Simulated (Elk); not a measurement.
Fractional nuclear charges stand for the mean of neighbouring elements (the virtual-crystal approximation); no such atom exists.

Elk 11.2.3 (with local patches), all-electron APW+lo, PBE, scalar-relativistic bands, R·Kmax = 7.5, lmax = 8, energies extrapolated to zero smearing, Fermi–Dirac smearing of 0.054 eV, spheres of 2.49 bohr, meshes bcc 17×17×17, fcc 16×16×16, hcp 15×15×8; all structures at 16.42 Å³/atom, hcp at c/a = 1.62. For eight real non-magnetic metals such differences agreed with a second LAPW code within 2 meV/atom on the same meshes, but the meshes themselves leave up to 10 meV/atom. N(EF) comes from the interpolated density of states. The volume was set, not relaxed.

```
structure  E − E(bcc, no spin) (meV/atom)  N(EF), interpolated DOS (states/eV/atom)
      bcc                             0.0                                      2.26
      fcc                            -2.1                                      1.81
      hcp                           -18.3                                      1.63
```

(1) Which nuclear charge gives this table?

## Answers

(1) Z = 22.25, between Ti and V. This is the case that was computed; others weren't tested.

Time and hardware: 3 timed runs behind this needed 9.9 to 24 s of wall time each, on one thread of Arm Neoverse V2. Launch command: `OMP_NUM_THREADS=1 elk`. The hosts were shared with other jobs.
